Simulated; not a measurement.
In4Sb3N (ordering on zincblende) by several functionals

All numbers come from a PAW code. Note: simulated data, non-magnetic, for a generated structure that need not be the stable one.

The cell is In4Sb3N as one 8-atom ordering (Pmm2) on the zincblende lattice; cell and atoms were relaxed with r2SCAN. Space group Pmm2 (No. 25), orthorhombic; a = 4.327 Å, b = 8.865 Å, c = 6.064 Å in the conventional setting, 29.07 Å³ an atom. N is surrounded by 4 In at 2.19–2.38 Å; In is surrounded by 2 N at 2.38 Å and 2 Sb at 2.84 Å; Sb is surrounded by 4 In at 2.76–2.84 Å; In is surrounded by 1 N at 2.19 Å and 3 Sb at 2.81–2.92 Å; Sb is surrounded by 4 In at 2.80–2.92 Å; In is surrounded by 4 Sb at 2.76–2.80 Å.

```cif
data_structure
_symmetry_space_group_name_H-M 'P 1'
_symmetry_Int_Tables_number 1
_cell_length_a 4.3268
_cell_length_b 8.8646
_cell_length_c 6.0637
_cell_angle_alpha 90.000
_cell_angle_beta 90.000
_cell_angle_gamma 90.000
_cell_volume 232.58
loop_
_atom_site_label
_atom_site_type_symbol
_atom_site_fract_x
_atom_site_fract_y
_atom_site_fract_z
_atom_site_occupancy
N1 N 0.00000 0.00000 0.00488 1
In1 In 0.50000 0.00000 0.84022 1
Sb1 Sb 0.50000 0.77660 0.50506 1
In2 In 0.00000 0.79770 0.21210 1
Sb2 Sb 0.00000 0.50000 0.00687 1
In3 In 0.50000 0.50000 0.71370 1
Sb3 Sb 0.50000 0.22340 0.50506 1
In4 In 0.00000 0.20230 0.21210 1
```

Relaxed lattice by functional, symmetry kept:
```
functional  k mesh  a (Å)  b (Å)  c (Å)  volume (Å³/atom)
       PBE   6×4×4  4.360  8.950  6.169             30.09
    r2SCAN   6×4×4  4.327  8.865  6.064             29.07
```

Gaps on the r2SCAN cell, each the least over its mesh and the special points:

| level | k mesh | gap (eV) | kind | edges | least direct gap (eV) |
| --- | --- | --- | --- | --- | --- |
| PBE | 6×4×4 | none (overlap 0.30) | – | – | – |
| PBE+SOC | 6×4×4 | none (overlap 0.23) | – | – | – |
| r2SCAN | 6×4×4 | none (overlap 0.20) | – | – | – |

All runs use a smearing of 0.02 eV.
Wave cutoffs: 420 eV, 500 eV (r2SCAN).
Points off the special ones are mesh points or PBE's searched band edges, reused at the other levels.

With r2SCAN the bands overlap by 0.20 eV (counted from 1, band 51 peaks at S–Y (0.90 of the way from S) and band 52 bottoms out at U): no gap. PBE+SOC gives no gap: the lowest nominally empty band dips 0.23 eV below the top of the last filled one (its bottom at U, the top at S–Y (0.90 of the way from S)), so the cell is a metal or semimetal at this level.

No level opens a gap, but no hybrid is among them, and semilocal functionals can close a real gap.

Only the levels marked +SOC include spin-orbit coupling.

Run times: 5 timed runs behind this (inputs of 8 atoms) took 32 s to 2.5 min of wall time each (median 1.9 min), on 4 threads of Intel Xeon Platinum 8259CL (Skylake/Cascade Lake). Among them: r2SCAN single point, 32 s; PBE band structure, 33 s; PBE relaxation, 2 min; r2SCAN relaxation, 2.5 min. Launch command: `dft run input.yaml --threads 4 --pin off --max-ram 6451MiB --backend cpu --events-out ev --progress --plain --runs-dir out`. Each time covers all that its run computed. The hosts were shared, and the program was a development build.
